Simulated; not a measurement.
# Two states of NiO

```yaml
crystal:
  lattice:
    - [4.11694, 2.05847, 2.05847]
    - [2.05847, 4.11694, 2.05847]
    - [2.05847, 2.05847, 4.11694]
  atoms:
    - { symbol: Ni, position: [0.00000, 0.00000, 0.00000] }
    - { symbol: Ni, position: [0.50000, 0.50000, 0.50000] }
    - { symbol: O, position: [0.25000, 0.25000, 0.25000] }
    - { symbol: O, position: [0.75000, 0.75000, 0.75000] }
```

Method: PBE, with U_eff = 5.37 eV on Ni d (all-electron-ortho-atomic projectors); PAW, plane waves to 420 eV, 7×7×7 Γ-centred mesh, fermi-dirac occupations (width 0.1 eV), atoms fixed.

State A: Ni1 up, Ni2 down (collinear spin). State B: Ni1 up, Ni2 up (collinear spin).

Task: Compare the two self-consistent states.

Result: State A is lower by 65.7 meV an atom at zero smearing.

```csv
state,free energy (meV/atom),largest moment in a small sphere (μB),net moment (μB/cell),gap on mesh (eV),pressure (GPa),largest force (eV/Å)
A,0.0,1.63,0.00,3.35,20.3,0.00
B,65.7,1.70,4.00,1.73,23.9,0.00
```

Origin: a known structure type with other elements, at an estimated volume, so it need not be a known compound. Caveats: atoms or cell far from equilibrium; gaps of Fe, Co and Ni magnets come out low on these datasets; an odd or shifted mesh can miss the band edges, so this level's true gap may be smaller.

Timing: of two timed runs behind this (inputs of 4 atoms), the shorter took 45 s of wall time and the longer 53 s, on one thread (processor not recorded). The program was a development build.
